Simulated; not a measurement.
Structure relaxation of AlC3

Computed with DFT PBE, scalar-relativistic, plane waves, PAW. Cutoff 420 eV, Γ-centred k mesh, Gaussian smearing, no spin polarisation in the final step.

A relaxed cell is given with its space group left out.

```
CELL_PARAMETERS angstrom
4.05646 0.00000 0.00000
0.00000 4.05646 0.00000
0.00000 0.00000 4.05646
ATOMIC_POSITIONS crystal
Al 0.00000 0.00000 0.00000
Al 0.50000 0.50000 0.50000
C 0.00000 0.50000 0.25000
C 0.00000 0.50000 0.75000
C 0.25000 0.00000 0.50000
C 0.75000 0.00000 0.50000
C 0.50000 0.75000 0.00000
C 0.50000 0.25000 0.00000
```

The zero of energy is the elements' standard structures at the same level; no fitted shifts are applied.

Problem. What space group does it have?

Solution. Pm-3n (No. 223). Conventional cell: a = 4.056 Å. Al is coordinated by 12 C at 2.27 Å; C has 2 C at 2.03 Å, 4 Al at 2.27 Å and 8 C at 2.48 Å.

Problem. What is its formation energy per atom?

Solution. 2.71 eV/atom.

Problem. Is it a metal?

Solution. Yes, bands cross the Fermi level on the 10×10×10 mesh.

The final run used a 10×10×10 mesh on its 8-atom cell and 0.10 eV smearing. The k mesh leaves about 4 meV/atom of noise in metals. The cell came from a trial start, so AlC3 may not exist in this structure.

Cost: 6 runs of about 15 core-minutes in all, on Arm Neoverse V2 (shared hosts).